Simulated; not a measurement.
YGa₃N₄ as one 8-atom ordering (Cm) on the wurtzite lattice, relaxed with r2SCAN. The symmetry is Cm (No. 8, monoclinic); a = 12.177 Å, b = 3.335 Å, c = 5.794 Å, β = 117.9° in the conventional setting, 12.99 Å³ an atom. Ga has 4 N at 1.96–2.09 Å; Ga has 4 N at 1.92–2.06 Å; N has 3 Ga at 1.96–1.97 Å and 1 Y at 2.21 Å; N has 4 Ga at 2.04–2.09 Å; Ga has 4 N at 1.92–2.04 Å; Y has 4 N at 2.14–2.22 Å; N has 2 Ga at 1.92 Å and 2 Y at 2.14 Å; N has 3 Ga at 1.98–1.99 Å and 1 Y at 2.22 Å.

```cif
data_structure
_symmetry_space_group_name_H-M 'Cm'
_symmetry_Int_Tables_number 8
_cell_length_a 12.1766
_cell_length_b 3.3353
_cell_length_c 5.7940
_cell_angle_alpha 90.000
_cell_angle_beta 117.936
_cell_angle_gamma 90.000
_cell_volume 207.89
loop_
_atom_site_label
_atom_site_type_symbol
_atom_site_symmetry_multiplicity
_atom_site_Wyckoff_symbol
_atom_site_fract_x
_atom_site_fract_y
_atom_site_fract_z
_atom_site_occupancy
Ga1 Ga 2 a 0.50752 0.50000 0.68090 1
Ga2 Ga 2 a 0.74673 0.00000 0.08499 1
N1 N 2 a 0.68935 0.50000 0.88252 1
N2 N 2 a 0.93808 0.00000 0.27563 1
Ga3 Ga 2 a 0.99466 0.50000 0.15669 1
Y1 Y 2 a 0.74724 0.50000 0.57411 1
N3 N 2 a 0.67293 0.00000 0.31353 1
N4 N 2 a 0.95349 0.50000 0.78163 1
```

3 runs of a plane-wave code on this cell differ in the functional (and in the settings that go with it). Levels are in eV from each run's valence top; v1 is the last filled band, c1 the first empty one.

Run A, mean stress 0.0 GPa (compression positive):
```
point     v2     v1    c1    c2
    Γ  -0.37  -0.35  1.72  3.93
    C  -0.53  -0.35  4.56  4.91
   Y₂  -0.36  -0.34  3.55  3.81
   M₂  -0.39  -0.36  3.88  4.47
    D  -0.46  -0.15  3.89  3.99
    A  -0.12   0.00  4.08  4.27
```

Run B, mean stress -0.5 GPa (compression positive):
```
point     v2     v1    c1    c2
    Γ  -0.31  -0.30  3.20  5.47
    C  -0.61  -0.41  6.07  6.45
   Y₂  -0.33  -0.33  5.10  5.38
   M₂  -0.41  -0.37  5.39  6.10
    D  -0.52  -0.22  5.41  5.50
    A  -0.11   0.00  5.63  5.83
```

Run C, mean stress +4.3 GPa (compression positive):
```
point     v2     v1    c1    c2
    Γ  -0.37  -0.35  1.34  3.48
    C  -0.53  -0.34  4.13  4.47
   Y₂  -0.36  -0.33  3.15  3.38
   M₂  -0.39  -0.35  3.48  4.02
    D  -0.45  -0.15  3.44  3.56
    A  -0.12   0.00  3.67  3.82
```

Question: Match the runs to PBE, r2SCAN, PBE0.

Answer: A is r2SCAN, B is PBE0, C is PBE. In order of the gap: PBE 1.34, r2SCAN 1.72, PBE0 3.20 eV. The stress vanishes for r2SCAN, which relaxed the cell.

All values are calculated for a non-magnetic cell, which may be hypothetical.

The stress of a hybrid is loosely converged in these runs.

The meshes of the hybrids are coarse, so their gaps aren't converged to the digits shown.

Wall times with 8 atoms in the input: PBE band structure, 20 s; r2SCAN single point, 30 s; r2SCAN relaxation, 95 s; PBE relaxation, 1.8 min; PBE0 single point, 2.4 min. They ran on 4 threads of Arm Neoverse V1. Launch command: `dft run input.yaml --threads 4 --pin off --max-ram 6451MiB --backend cpu --events-out ev --progress --plain --runs-dir out`. This isn't a like-for-like benchmark. The hosts were shared, so the times are rough. The program was a development build.
